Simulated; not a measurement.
Computed with an electronic-structure code, DFT PBE, scalar-relativistic, plane waves, PAW. Several structures of GeMo3Pt from a search were relaxed, and the powder pattern of one of them was computed from 10° to 70° in 2θ (λ = 1.5406 Å).

Cu Kα1 powder pattern (kinematic, no thermal factors).
```json
{"2θ (°)": "13.24", "relative intensity": "15"}
{"2θ (°)": "23.97", "relative intensity": "52"}
{"2θ (°)": "26.66", "relative intensity": "5"}
{"2θ (°)": "27.48", "relative intensity": "51"}
{"2θ (°)": "34.15", "relative intensity": "13"}
{"2θ (°)": "36.15", "relative intensity": "28"}
{"2θ (°)": "36.78", "relative intensity": "74"}
{"2θ (°)": "40.46", "relative intensity": "35"}
{"2θ (°)": "43.84", "relative intensity": "100"}
{"2θ (°)": "47.58", "relative intensity": "17"}
{"2θ (°)": "49.07", "relative intensity": "51"}
{"2θ (°)": "51.06", "relative intensity": "2"}
{"2θ (°)": "53.96", "relative intensity": "7"}
{"2θ (°)": "54.92", "relative intensity": "4"}
{"2θ (°)": "55.33", "relative intensity": "11"}
{"2θ (°)": "56.72", "relative intensity": "2"}
{"2θ (°)": "57.16", "relative intensity": "14"}
{"2θ (°)": "60.75", "relative intensity": "5"}
{"2θ (°)": "62.45", "relative intensity": "12"}
{"2θ (°)": "65.42", "relative intensity": "33"}
{"2θ (°)": "66.28", "relative intensity": "2"}
```

Task: Which structure gives it?
A.

```cif
data_structure
_symmetry_space_group_name_H-M 'P6_3/mmc'
_symmetry_Int_Tables_number 194
_cell_length_a 6.3011
_cell_length_b 6.3011
_cell_length_c 4.9182
_cell_angle_alpha 90.000
_cell_angle_beta 90.000
_cell_angle_gamma 120.000
_cell_volume 169.11
loop_
_atom_site_label
_atom_site_type_symbol
_atom_site_symmetry_multiplicity
_atom_site_Wyckoff_symbol
_atom_site_fract_x
_atom_site_fract_y
_atom_site_fract_z
_atom_site_occupancy
Ge1 Ge 2 a 0.00000 0.00000 0.00000 1
Mo1 Mo 6 h 0.20338 0.40676 0.25000 1
Pt1 Pt 2 d 0.33333 0.66667 0.75000 1
```

B.

```cif
data_structure
_symmetry_space_group_name_H-M 'P6_3/m'
_symmetry_Int_Tables_number 176
_cell_length_a 6.3676
_cell_length_b 6.3676
_cell_length_c 4.7129
_cell_angle_alpha 90.000
_cell_angle_beta 90.000
_cell_angle_gamma 120.000
_cell_volume 165.49
loop_
_atom_site_label
_atom_site_type_symbol
_atom_site_symmetry_multiplicity
_atom_site_Wyckoff_symbol
_atom_site_fract_x
_atom_site_fract_y
_atom_site_fract_z
_atom_site_occupancy
Ge1 Ge 2 b 0.00000 0.00000 0.50000 1
Mo1 Mo 6 h 0.11248 0.41146 0.75000 1
Pt1 Pt 2 c 0.33333 0.66667 0.25000 1
```

C.

```cif
data_structure
_symmetry_space_group_name_H-M 'R-3c:H'
_symmetry_Int_Tables_number 167
_cell_length_a 7.7944
_cell_length_b 7.7944
_cell_length_c 9.2668
_cell_angle_alpha 90.000
_cell_angle_beta 90.000
_cell_angle_gamma 120.000
_cell_volume 487.56
loop_
_atom_site_label
_atom_site_type_symbol
_atom_site_symmetry_multiplicity
_atom_site_Wyckoff_symbol
_atom_site_fract_x
_atom_site_fract_y
_atom_site_fract_z
_atom_site_occupancy
Ge1 Ge 6 a 0.00000 0.00000 0.25000 1
Mo1 Mo 18 e 0.33211 0.33333 0.58333 1
Pt1 Pt 6 b 0.00000 0.00000 0.00000 1
```

D.

```cif
data_structure
_symmetry_space_group_name_H-M 'P4mm'
_symmetry_Int_Tables_number 99
_cell_length_a 3.7099
_cell_length_b 3.7099
_cell_length_c 6.6823
_cell_angle_alpha 90.000
_cell_angle_beta 90.000
_cell_angle_gamma 90.000
_cell_volume 91.97
loop_
_atom_site_label
_atom_site_type_symbol
_atom_site_symmetry_multiplicity
_atom_site_Wyckoff_symbol
_atom_site_fract_x
_atom_site_fract_y
_atom_site_fract_z
_atom_site_occupancy
Ge1 Ge 1 a 0.00000 0.00000 0.04951 1
Mo1 Mo 2 c 0.50000 0.00000 0.37242 1
Mo2 Mo 1 b 0.50000 0.50000 0.03952 1
Pt1 Pt 1 b 0.50000 0.50000 0.65460 1
```

Result: D. Its strongest line, at 2θ = 43.84°, has d = λ/(2 sin θ) = 2.063 Å and is the (1 1 2) reflection of the conventional P4mm cell with a = 3.710 Å, c = 6.682 Å. The others have their strongest lines at 37.7° (P6_3/mmc); 37.8° (P6_3/m); 40.0° (R-3c). In energy it lies 123 meV/atom above the lowest of those shown.

These are computed cells and needn't be stable.

Timing: 4 of the runs behind this (PBE cell relaxation; inputs of 5 to 10 atoms) took 2.1 to 3.4 min of wall time each, on one thread of Intel Xeon at 2.7 GHz. Launch command: `dft run input.yaml --threads 1 --pin off --max-ram 2560MiB --backend cpu --events-out ev --progress --plain --runs-dir out`. The hosts were shared, so the times are rough. The program was a development build.
